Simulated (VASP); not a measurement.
The system is Mn3B4.

```
Mn B
1.0
     1.50000    0.86603    8.20000
    -1.50000    0.86603    8.20000
     0.00000   -1.73205    8.20000
Mn B
3 4
Direct
  0.12360 0.12360 0.12360
  0.00000 0.00000 0.00000
  0.87640 0.87640 0.87640
  0.39510 0.39510 0.39510
  0.72850 0.72850 0.72850
  0.60490 0.60490 0.60490
  0.27150 0.27150 0.27150
```

The cell was built by a generator and needn't be a form met in nature.

| Property | Result |
| --- | --- |
| Program | VASP 6.6.1 |
| Task | relaxation of cell and atoms |
| Functional | PBE |
| Potentials or basis | VASP PAW PBE potentials, release 64 (Mn_pv, B) |
| Cutoff | 520 eV |
| k mesh | 7 × 7 × 7 |
| Occupations | gaussian, width 0.15 eV |
| Spin | collinear spin, ferromagnetic start |
| Starting moments | [4.0, 4.0, 4.0, 0.0, 0.0, 0.0, 0.0] μB |

At the start: pressure -16.1 GPa; volume 9.13 Å³/atom.

**Question.** How do energy, volume and symmetry change on relaxing?

**Answer.** Over 10 steps the energy falls by 93.2 meV/atom and the volume is 8.28 Å³/atom (-9.3 %); space group R-3m (No. 166, to 0.05 Å); moment 4.49 μB per cell.

Step by step:
| step | energy change (eV) | largest force (eV/Å) | pressure (GPa) | volume (Å³) |
| --- | --- | --- | --- | --- |
| 1 | 0.0000 | 1.1883 | -16.11 | 63.91 |
| 2 | -0.4533 | 0.5336 | 12.60 | 55.78 |
| 3 | -0.5021 | 0.5911 | 4.20 | 57.43 |
| 4 | -0.6256 | 0.2734 | 2.56 | 57.52 |
| 5 | -0.6349 | 0.2900 | 2.13 | 57.55 |
| 6 | -0.6349 | 0.3033 | 2.00 | 57.55 |
| 7 | -0.6441 | 0.1362 | -2.17 | 58.44 |
| 8 | -0.6448 | 0.1395 | -0.78 | 58.25 |
| 9 | -0.6503 | 0.0834 | -0.77 | 58.13 |
| 10 | -0.6522 | 0.0522 | 0.12 | 57.95 |

Final structure:
```
Mn B
1.0
     1.48193    0.85559    7.61783
    -1.48193    0.85559    7.61783
     0.00000   -1.71118    7.61783
Mn B
3 4
Direct
  0.12146 0.12146 0.12146
  0.00000 0.00000 0.00000
  0.87854 0.87854 0.87854
  0.39850 0.39850 0.39850
  0.73241 0.73241 0.73241
  0.60150 0.60150 0.60150
  0.26759 0.26759 0.26759
```

Time and hardware: the PBE cell relaxation behind this (7 atoms in its input) took 11 min of wall time on 4 MPI ranks of Intel Xeon Platinum 8488C (Sapphire Rapids). Launch command: `mpirun -np 4 vasp_std > vasp.out`. The host was shared, so the time is rough.
